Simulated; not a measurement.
**AgRhO2 (R-3m): scan of the Hubbard U in Python**

The task is a scan of the Hubbard U, for AgRhO2 (R-3m).

All numbers are computed with the Python package of the program. Level of theory: DFT PBEsol+U, plane waves, PAW.

### Step 1. The structure

The structure is trigonal, space group R-3m (No. 166). Conventional cell: a = 3.118 Å, b = 3.118 Å, c = 18.999 Å, α = 90.00°, β = 90.00°, γ = 120.00°. Ag (site symmetry -3m) has 2 O at 2.15 Å as nearest neighbours. Rh (site symmetry -3m) is surrounded by 6 O at 2.07 Å. O (site symmetry 3m) has 3 Rh at 2.07 Å and 1 Ag at 2.15 Å as nearest neighbours.

No structure file is read: the coordinates are typed or built in the script.

### Step 2. The code

Input file plus_u_agrho2.py:

```python
"""DFT+U scan for AgRhO2."""

import dft as az
import numpy as np
from tabulate import tabulate

K_SPACING = 0.32
XC = "pbesol"
SMEARING = "gaussian"
WIDTH_EV = 0.1


def count_gap(report):
    # lowest empty less highest filled band, counting bands; zero where they overlap
    return max(report.get("gap_by_band_count_ev") or 0.0, 0.0)

xtal = (
    az.Lattice.of([1.559218, 0.900215, 6.333122], [-1.559218, 0.900215, 6.333122], [0.0, -1.80043, 6.333122])
    .atom("Ag", [0.0, 0.0, 0.0])
    .atom("Rh", [0.5, 0.5, 0.5])
    .atom("O", [0.886975, 0.886975, 0.886975])
    .atom("O", [0.113025, 0.113025, 0.113025])
)

setup = (
    xtal.calculation()
    .kpoints(spacing=K_SPACING)
    .functional(XC)
    .occupations(SMEARING, width=WIDTH_EV)
    .band_table()  # levels at the mesh points
)
rows = []
for u in [2.0, 4.0, 6.0, 8.0]:
    summary = setup.hubbard("Rh", "d", u_eff=u).run(threads=1, backend="cpu").report
    shell = summary["hubbard"]["n_scf"]
    rows.append((u, count_gap(summary), sum(shell) / len(shell), summary["n_iterations"]))
print(tabulate(rows, headers=["U_eff eV", "gap by band count eV", "Rh d occupation (projector)", "iterations"], floatfmt=".4f", tablefmt="plain"))
```

### Step 3. Launch

Launch:

```console
python plus_u_agrho2.py
```

The program printed:

```text
DeckWarning: basis.ecutwfc = 420 eV, auto-derived from the records' recommended cutoffs: set by Ag (normal level)
  U_eff eV    gap by band count eV    Rh d occupation (projector)    iterations
    2.0000                  1.0664                         7.5587            10
    4.0000                  1.4545                         7.5410            10
    6.0000                  1.7224                         7.5159            10
    8.0000                  1.9026                         7.4849            10
```

(Warnings from the package without file and line.)

Run time: 21 s. Hardware: 1 thread of Intel Xeon Platinum 8488C (Sapphire Rapids), shared host; peak memory 0.51 GiB.

### Step 4. The engine's runs

From the records of these 4 runs:

```csv
run,U (eV),energy (eV/atom),gap on the mesh (eV),SCF cycles,CPU time (s)
1,2.0,-3744.6656,1.07,10,6
2,4.0,-3744.4048,1.45,10,4.7
3,6.0,-3744.1520,1.72,10,4.3
4,8.0,-3743.9049,1.90,10,4.1
```

Totals hang on method, basis and potentials, so only like runs compare.

### Step 5. Outcome

| quantity | value |
| --- | --- |
| runs compared | 4 |
| gap on the mesh | 1.07 (U = 2.0) to 1.90 eV (U = 8.0) |

What this shows: From U = 2 to 8 eV the gap on the mesh goes from 1.07 eV to 1.90 eV. No spin polarisation was allowed. A Hubbard U without spin forces both spins into the same orbitals, which can open a gap or pick a state that a spin-polarised run wouldn't. An opening on this mesh may only mean that it misses a point where bands touch. The structure comes from a database of computed cells and needn't be a stable or known phase. Levels are Kohn-Sham eigenvalues on this mesh, without spin-orbit coupling. Shell occupations and the effect of U depend on the projectors; a run with no .spin step is spin-unpolarised, and each U may end in a state that isn't the lowest.
